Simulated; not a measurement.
An ordered 4-atom cell of Ag₂IBr on the rocksalt lattice (R-3m), relaxed with r2SCAN: 4 runs, each a calculation of independent-particle optics. The symmetry is R-3m (No. 166, trigonal); conventional cell a = 4.234 Å, c = 20.461 Å, 26.47 Å³ an atom. Br has 6 Ag at 2.94 Å; I has 6 Ag at 3.02 Å; Ag has 3 Br at 2.94 Å and 3 I at 3.02 Å. The structure was generated, not taken from experiment, and needn't be the ground state; spin polarisation is off.

```
Br I Ag
1.0
     2.11698    1.22224    6.82047
    -2.11698    1.22224    6.82047
     0.00000   -2.44447    6.82047
Br I Ag
1 1 2
Direct
  0.00000 0.00000 0.00000
  0.50000 0.50000 0.50000
  0.25359 0.25359 0.25359
  0.74641 0.74641 0.74641
```

On meshes this coarse, single peaks can be features of the mesh. No local fields, no excitons; the zone sum runs over the cells of the mesh, and ε∞ includes the bands left out of the spectrum. Up to four peaks are listed, those above 15 % of the tallest and inside the complete range; the four can differ from row to row. Rows marked drawn have settings drawn at random (some not listed).

```
functional  k mesh  broadening (eV)    scissors (eV)  range (eV)  settings  direct gap on the mesh before scissors (eV)  ε∞ xx  ε∞ yy  ε∞ zz  complete up to (eV)  tallest peaks of mean ε₂ (eV)
    r2SCAN   6×6×6              0.1             0.00        0–12    chosen                                         1.29   6.11   6.11   5.97                 12.0            4.40 4.75 5.90 8.40
       PBE   6×6×6              0.1  1.21 (to HSE06)        0–12    chosen                                         0.68   6.09   6.09   5.95                 12.0            5.10 5.45 6.55 7.70
    r2SCAN   4×4×4             0.05             0.00        0–30     drawn                                         1.28   6.12   6.12   5.98                 30.0            4.40 4.80 5.95 8.30
```

**Question.** Estimate from these rows what the further settings give.
```csv
functional,k mesh,broadening (eV),scissors (eV),range (eV),settings
PBE,6×6×6,0.1,0.00,0–12,chosen
```

**Answer.**
```json
{"functional": "PBE", "k mesh": "6×6×6", "broadening (eV)": "0.1", "scissors (eV)": "0.00", "range (eV)": "0–12", "settings": "chosen", "direct gap on the mesh before scissors (eV)": "0.68", "ε∞ xx": "7.32", "ε∞ yy": "7.32", "ε∞ zz": "7.08", "complete up to (eV)": "12.0", "tallest peaks of mean ε₂ (eV)": "3.90 4.25 5.35 6.50"}
```

No spin-orbit coupling is included; it can move band edges with weight on the heavy atoms by tenths of an eV.

Run times: 4 timed runs behind this (inputs of 4 atoms) took 63 s to 2.1 min of wall time each, on 4 threads of Arm Neoverse V1. Launch command: `dft run input.yaml --threads 4 --pin off --max-ram 3686MiB --backend cpu --events-out ev --progress --plain --runs-dir out`. The hosts were shared, so the times are rough. The program was a development build.
